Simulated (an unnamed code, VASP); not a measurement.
**LiH: VASP beside the unnamed code**

```xyz
2
Lattice="2.8145 0.0000 0.0000 0.0000 2.8145 0.0000 0.0000 0.0000 2.8145" Properties=species:S:1:pos:R:3 pbc="T T T"
Li    1.4072    1.4072    1.4072
H     0.0000    0.0000    0.0000
```

Change from the starting cell: species swapped into the ZrIr type (Pm-3m, No. 221).

Alike in both runs: task relaxation of cell and atoms; functional PBE; k mesh 6 × 6 × 6; occupations gaussian, width 0.1 eV; no spin polarisation.

|  | VASP | unnamed code |
| --- | --- | --- |
| version | VASP 6.6.1 | unnamed code |
| potentials or method | VASP PAW PBE potentials, release 64 (Li_sv, H) | scalar-relativistic, plane waves, PAW |
| plane-wave cutoff (eV) | 600 | 420 |
| valence electrons in the cell | 4 | 4 |

VASP gave:

```
gap on the k mesh at the Fermi level, each at its own relaxed structure (eV) : 0.71
relaxed volume (Å³/atom)                                                     : 8.04
relaxed cell length with the largest relative difference (Å)                 : 2.524
energy change over the relaxation (meV/atom)                                 : -91
```

Question: What did the unnamed code give for the same quantities?

Answer: gap on the k mesh at the Fermi level, each at its own relaxed structure (eV): 0.70; relaxed volume (Å³/atom): 7.87; relaxed cell length with the largest relative difference (Å): 2.506; energy change over the relaxation (meV/atom): -88.

Caveats: the cutoff is under 1.25 times the usual one of these potentials, so pressure, stress and relaxed cells hold a basis-set (Pulay) error (VASP); the volume moved by over 15 % (VASP). A k mesh can miss the band edges.

Time and hardware:

|  | VASP | unnamed code |
| --- | --- | --- |
| wall time | not given | 1.1 s |
| run on | 1 core | 1 thread |
| processor | AMD EPYC 7R13 | Intel Xeon 6975P-C (Granite Rapids) |
| launch command | `mpirun -np 1 vasp_std > vasp.out` | `dft run input.yaml --threads 1 --pin off --max-ram 2048MiB --backend cpu --events-out ev --progress --plain --runs-dir out` |

Each time is that of a single run on a shared host, so it is rough. The unnamed code's time covers its whole relaxation, of 5 steps. The unnamed code was a development build. These times show the scale of the cost.
